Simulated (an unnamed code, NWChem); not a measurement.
# Errors in the dipole moment

8 molecules with oxygen; the dipole moment in D, computed less measured. Shapes, held fixed at every level: PBE0-D4/def2-TZVP. No vibrational averaging. Dipoles are compared by magnitude; molecules under 1 D, whose direction can flip, are left out. Programs: unnamed code, NWChem 7.3.0. A level may come from different programs for different species; with the same settings they agree closely. Measured values: NIST CCCBDB.

Levels: A = HF/def2-SVP; B = B3LYP/6-31G* (spherical functions); C = PBE0/def2-SVP.

| molecule | measured | A | B | C |
| --- | --- | --- | --- | --- |
| SO2 (sulfur dioxide) | 1.63 | +0.66 | +0.08 | +0.12 |
| H2CO (formaldehyde) | 2.33 | +0.40 | -0.19 | -0.14 |
| C2H2O (ethenone) | 1.42 | +0.26 | -0.02 | -0.07 |
| C2H3ClO (acetyl chloride) | 2.72 | +0.33 | +0.05 | -0.01 |
| C2H4O (SMILES C1CO1) | 1.89 | +0.47 | +0.01 | +0.04 |
| C2H6O (dimethyl ether) | 1.30 | +0.26 | -0.06 | 0.00 |
| C3H6O (SMILES CC1CO1) | 2.01 | +0.37 | -0.08 | -0.04 |
| C3H6O (acetone) | 2.88 | +0.40 | -0.09 | -0.01 |

Sum up the errors.


| level | kind | mean error | mean absolute error | worst case |
| --- | --- | --- | --- | --- |
| HF/def2-SVP | Hartree–Fock | +0.394 | 0.394 | SO2 |
| B3LYP/6-31G* (spherical functions) | global hybrid | -0.037 | 0.073 | H2CO |
| PBE0/def2-SVP | global hybrid | -0.014 | 0.054 | H2CO |

On this set PBE0/def2-SVP has the smallest mean absolute error and HF/def2-SVP the largest. HF/def2-SVP is too high in 8 of 8. The levels differ in basis as well as in method. The set is small.

Time and hardware: 61 timed runs behind this, on 1 to 4 threads of various AMD EPYC, Arm Neoverse and Intel Xeon processors (where recorded). Of these: PBE0-D4/def2-TZVP vibrational analysis in the unnamed code (8 runs, 3 to 10 atoms), 4 s to 3.2 min each on 2 to 4 threads. Each time covers all that its run computed. Some hosts were shared with other jobs. The unnamed code was a development build.
